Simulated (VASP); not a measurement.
# CO: screened Coulomb integrals of an active space by constrained RPA, by bond length

CO, molecule in box, 2 atoms in the cell. PBE, constrained RPA for the effective Coulomb interaction; PAW potentials C_GW, O_GW (PBE set).

| Bond length | Empty bands asked for | Screened Coulomb integral, mean over all pairs of target states (eV) | Bare Coulomb integral, mean over all pairs (eV) | Time (s) |
|---|---|---|---|---|
| 1.011 Å, 0.90 times the bond of the free molecule (measured, or relaxed with PBE0-D4) | 186 | 10.01 | 12.18 | 33 |
| 1.067 Å, 0.95 times the bond of the free molecule (measured, or relaxed with PBE0-D4) | 188 | 10.28 | 12.64 | 35 |
| 1.123 Å, 1.00 times the bond of the free molecule (measured, or relaxed with PBE0-D4) | 190 | 10.43 | 12.90 | 34 |
| 1.179 Å, 1.05 times the bond of the free molecule (measured, or relaxed with PBE0-D4) | 192 | 10.50 | 13.05 | 32 |
| 1.236 Å, 1.10 times the bond of the free molecule (measured, or relaxed with PBE0-D4) | 194 | 10.53 | 13.12 | 31 |
| 1.348 Å, 1.20 times the bond of the free molecule (measured, or relaxed with PBE0-D4) | 198 | 10.49 | 13.11 | 33 |
| 1.460 Å, 1.30 times the bond of the free molecule (measured, or relaxed with PBE0-D4) | 202 | 10.39 | 13.01 | 40 |

Limits: rows 5, 6, 7: bands 6 and 7 have equal energies, and equal levels are mixed arbitrarily, so single integrals with them aren't fixed.

## Input of the first row

INCAR.step1:
```
SYSTEM = CO
ENCUT = 420 ; PREC = Accurate
ISMEAR = -1 ; SIGMA = 0.02
LASPH = .True. ; EDIFF = 1E-7
GGA = PE ; ALGO = Normal
NELM = 150 ; LWAVE = .True.
LCHARG = .False.
```

INCAR.step2, as INCAR.step1 but for:
```
- NELM = 150
+ NELM = 40
+ NELMIN = 12
+ NBANDS = 191
+ LOPTICS = .True.
```

INCAR.step3:
```
SYSTEM = CO
ENCUT = 420 ; PREC = Accurate
ISMEAR = -1 ; SIGMA = 0.02
LASPH = .True. ; GGA = PE
ALGO = CRPA ; NBANDS = 192
ENCUTGW = 80 ; PRECFOCK = Fast
LOCALIZED_BASIS = BLOCH ; LWAVE = .False.
LCHARG = .False. ; NCRPA_BANDS = 5 6 7
NTARGET_STATES = 5 6 7
```

KPOINTS:
```
k-points
0
Gamma
  1 1 1
```

POSCAR:
```
CO
1.0
    8.8600000000      0.0000000000      0.0000000000
    0.0000000000      8.2800000000      0.0000000000
    0.0000000000      0.0000000000      8.4400000000
C O
1 1
Direct
    0.5487483100      0.4831413000      0.5263601900
    0.4512516900      0.5168587000      0.4736398100
```

Commands (each step's output is kept before the next begins):
```
cat potpaw_PBE.64/C_GW/POTCAR potpaw_PBE.64/O_GW/POTCAR > POTCAR
cp INCAR.step1 INCAR
mpirun -np 4 vasp_std > vasp.out
cp INCAR.step2 INCAR
mpirun -np 4 vasp_std > vasp.out
cp INCAR.step3 INCAR
mpirun -np 4 vasp_std > vasp.out
```

VASP 6.6.1 took 33 s on 4 cores (Intel Xeon Platinum 8259CL @ 2.50GHz (Skylake/Cascade Lake)), a shared host.
